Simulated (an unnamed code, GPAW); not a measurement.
## A script for CaO (PBE in single-zeta orbitals)

These are simulated results from GPAW 26.7.0, not measurements. The cell was built from a prototype and was relaxed with r2SCAN in plane waves (unnamed code). It may be hypothetical. It is a single sheet, repeated along a and b, with vacuum along c. All runs are without spin polarisation.

The sheet's in-plane cell has a = 3.760 Å, b = 3.760 Å (γ = 120.0°), and its outermost atoms lie 0.00 Å apart along the normal. Ca is surrounded by 3 O at 2.17 Å; O is surrounded by 3 Ca at 2.17 Å.

The basis is minimal: single zeta, one radial function for each shell that the log's basis lists. It describes the filled bands fairly and the empty ones poorly.

Input script:

```python
import json
from ase import Atoms
from gpaw import GPAW, PW, FermiDirac

atoms = Atoms(['Ca', 'O'],
              cell=[[3.76040397, 0.0, 0.0], [-1.88020199, 3.25660537, 0.0], [0.0, 0.0, 24.6]],
              scaled_positions=[[0.333333333, 0.666666667, 0.333333333], [0.666666667, 0.333333333, 0.333333333]],
              pbc=True)
calc = GPAW(mode='lcao', basis='sz(dzp)', h=0.2, xc='PBE', kpts={'size': (6, 6, 1), 'gamma': True},
            occupations=FermiDirac(0.02), maxiter=100, legacy_gpaw=True, txt='gpaw.txt')
atoms.calc = calc
res = {'energy': atoms.get_potential_energy(force_consistent=True)}
res['electrons'] = calc.get_number_of_electrons()
res['k'] = calc.get_ibz_k_points().tolist()
res['levels'] = [calc.get_eigenvalues(kpt=i).tolist() for i in range(len(res['k']))]
points = [[0.0, 0.0, 0.0], [0.5, 0.0, 0.0], [0.333333, 0.333333, 0.0], [0.0, 0.5, 0.0]]
bands = calc.fixed_density(kpts=points, symmetry='off', txt='bands.txt')
res['points'] = [bands.get_eigenvalues(kpt=i).tolist() for i in range(len(points))]
json.dump(res, open('results.json', 'w'))
print('free energy (eV):', round(res['energy'], 5))
```

Command: `python run.py`.

The log gpaw.txt, trimmed of paths, versions and times, then the last line on the terminal. An iter line gives the energy in eV and the logarithms of the changes of orbitals (plane waves alone) and density (c: converged):

```
___ ___ ___ _ _ _
 |   |   |_  | | | |

 | | | | | . | | | |

 |__ |  _|___|_____|  26.7.0
 |___|_|

Input parameters:
  basis: sz(dzp)
  h: 0.2
  kpts: {gamma: True,
         size: (6, 6, 1)}
  maxiter: 100
  mode: lcao
  occupations: {fixmagmom: False,
                name: fermi-dirac,
                width: 0.02}
  xc: PBE

System changes: positions, numbers, cell, pbc, initial_charges, initial_magmoms

Initialize ...

species:
  Ca:
    name:    Calcium
    Z:       20.0
    valence: 10
    core:    10
    charge:  0.0  # [|e|]
    compensation charges:
      type: gauss
      rc: 0.37  # [Å]
      lmax: 2
    cutoffs:
      filter: 2.10  # [Å]
      core: 1.17  # [Å]
    projectors
    | kind |    occ | energy [eV] | rcut [Å] |

    |------|--------|-------------|----------|

    |   3s |  2.000 |     -47.086 |    1.175 |

    |   4s |  2.000 |      -3.766 |    1.175 |

    |   3p |  6.000 |     -28.008 |    1.154 |

    |    p |        |      -0.797 |    1.154 |

    |    d |        |       0.000 |    0.937 |

    LCAO basis set for Ca:
      Name: sz(dzp)
      Number of radial functions: 5
      Number of spherical harmonics: 13
        l=0, rc=3.8906 Bohr: 3s-sz confined orbital
        l=0, rc=10.7812 Bohr: 4s-sz confined orbital
        l=1, rc=4.4531 Bohr: 3p-sz confined orbital
        l=1, rc=13.9219 Bohr: 4p-sz confined orbital
        l=2, rc=8.8594 Bohr: 3d-sz confined orbital
      Number of RI-basis functions 0

  O:
    name:    Oxygen
    Z:       8.0
    valence: 6
    core:    2
    charge:  0.0  # [|e|]
    compensation charges:
      type: gauss
      rc: 0.21  # [Å]
      lmax: 2
    cutoffs:
      filter: 1.17  # [Å]
      core: 0.83  # [Å]
    projectors
    | kind |    occ | energy [eV] | rcut [Å] |

    |------|--------|-------------|----------|

    |   2s |  2.000 |     -23.961 |    0.688 |

    |   2p |  4.000 |      -9.029 |    0.598 |

    |    s |        |       3.251 |    0.688 |

    |    p |        |      18.182 |    0.598 |

    |    d |        |       0.000 |    0.619 |

    LCAO basis set for O:
      Name: sz(dzp)
      Number of radial functions: 2
      Number of spherical harmonics: 4
        l=0, rc=4.3438 Bohr: 2s-sz confined orbital
        l=1, rc=5.3906 Bohr: 2p-sz confined orbital
      Number of RI-basis functions 0

Reference energy: -20551.721533  # eV

Spin-paired calculation

Convergence criteria:
 Maximum [total energy] change in last 3 cyles: 0.0005 eV / valence electron
 Maximum integral of absolute [dens]ity change: 0.0001 electrons / valence electron
 Maximum integral of absolute [eigenst]ate change: 4e-08 eV^2 / valence electron
 Maximum number of scf [iter]ations: 100
 (Square brackets indicate name in SCF output, whereas a 'c' in
 the SCF output indicates the quantity has converged.)

Symmetries present (total): 2

  ( 1  1  0)  ( 1  0  0)
  ( 0 -1  0)  ( 0  1  0)
  ( 0  0  1)  ( 0  0  1)

36 k-points: 6 x 6 x 1 Monkhorst-Pack grid + [1/12,1/12,0.000000]
13 k-points in the irreducible part of the Brillouin zone
       k-points in crystal coordinates                weights
   0:     0.00000000    0.00000000    0.00000000          1/36
   1:     0.16666667   -0.33333333    0.00000000          2/36
   2:     0.16666667   -0.16666667    0.00000000          4/36
   3:     0.16666667    0.00000000    0.00000000          2/36
   4:     0.33333333   -0.33333333    0.00000000          4/36
   5:     0.33333333   -0.16666667    0.00000000          4/36
   6:     0.33333333    0.00000000    0.00000000          2/36
   7:     0.33333333    0.33333333    0.00000000          2/36
   8:     0.33333333    0.50000000    0.00000000          4/36
   9:     0.50000000    0.00000000    0.00000000          1/36
          ...
  12:     0.50000000    0.50000000    0.00000000          2/36

Wave functions: LCAO
  Diagonalizer: Serial LAPACK
  Atomic Correction: dense with blas
  Data-type: complex

Occupation numbers: Fermi-Dirac:
  width: 0.0200  # eV

Eigensolver
   LCAO using direct dense diagonalizer

Densities:
  Coarse grid: 16*16*124 grid
  Fine grid: 32*32*248 grid
  Total Charge: 0.000000

Density mixing:
  Method: separate
  Backend: msr1
  Linear mixing parameter: 0.05
  old densities: 10
  Width of damping distribution: 1.1
  Damping of long wavelength oscillations: 20

Hamiltonian:
  XC and Coulomb potentials evaluated on a 32*32*248 grid
  Using the PBE Exchange-Correlation functional
  Interpolation: tri-quintic (5. degree polynomial)
  Poisson solver: FastPoissonSolver using
    Stencil: 8*3+1=25 point O(h^6) finite-difference Laplacian
    FFT axes: [np.int64(0), np.int64(1), np.int64(2)]
    FST axes: []

XC parameters: PBE with 2 nearest neighbor stencil

Total number of cores used: 1

Number of atoms: 2
Number of atomic orbitals: 17
Number of bands in calculation: 9
Number of valence electrons: 16
Bands to converge: occupied
Positions:
   0 Ca    -0.000000    2.171070    8.200000    ( 0.0000,  0.0000,  0.0000)
   1 O      1.880202    1.085535    8.200000    ( 0.0000,  0.0000,  0.0000)

Unit cell:
           periodic     x           y           z      points  spacing
  1. axis:    yes    3.760404    0.000000    0.000000    16     0.2035
  2. axis:    yes   -1.880202    3.256605    0.000000    16     0.2035
  3. axis:    yes    0.000000    0.000000   24.600000   124     0.1984

  Lengths:   3.760404   3.760404  24.600000
  Angles:   90.000000  90.000000 120.000000

Effective grid spacing dv^(1/3) = 0.2117

iter:   1   -13.134520        c
iter:   2   -12.442850        c -0.90
iter:   3   -10.652973        c -0.94
iter:   4   -10.524577        c -1.35
iter:   5   -10.507695        c -1.52
iter:   6   -10.478468        c -1.84
iter:   7   -10.477716        c -2.64
iter:   8   -10.477618c       c -3.10
iter:   9   -10.477618c       c -4.21c

Converged after 9 iterations.

Energy contributions relative to reference atoms: (reference = -20551.721533)

Kinetic:        +26.655529
Potential:      -22.010103
External:        +0.000000
XC:             -15.555277
Entropy (-ST):   -0.000000
Local:           +0.432232
SIC:             +0.000000
--------------------------
Free energy:    -10.477618
Extrapolated:   -10.477618

Showing only first 2 kpts
 Kpt  Band  Eigenvalues  Occupancy
  0     6     -4.30851    2.00000
  0     7     -3.80966    2.00000
  0     8     -0.34424    0.00000

  1     6     -3.84622    2.00000
  1     7     -3.79403    2.00000
  1     8      0.75111    0.00000

Fermi level: -2.36095

Gap: 3.070 eV
Transition (v -> c):
  (s=0, k=9, n=7, [0.50, 0.00, 0.00]) -> (s=0, k=0, n=8, [0.00, 0.00, 0.00])
Direct/indirect transitions are different
Direct gap: 3.465 eV
Transition at: (s=0, k=0, n=7, [0.00, 0.00, 0.00])

free energy (eV): -10.47762
```

The gap in the log is over the mesh alone; results.json adds the listed points. PBE in single-zeta orbitals gives a gap of 3.07 eV. On the same cell, plane-wave PBE (unnamed code, 12×12×1 k points and the special points) gives a gap of 2.57 eV and r2SCAN a gap of 3.10 eV; on shared hosts these took about 6.2 and 21 core-seconds on the 2-atom cell. Semilocal gaps usually lie below measured ones.
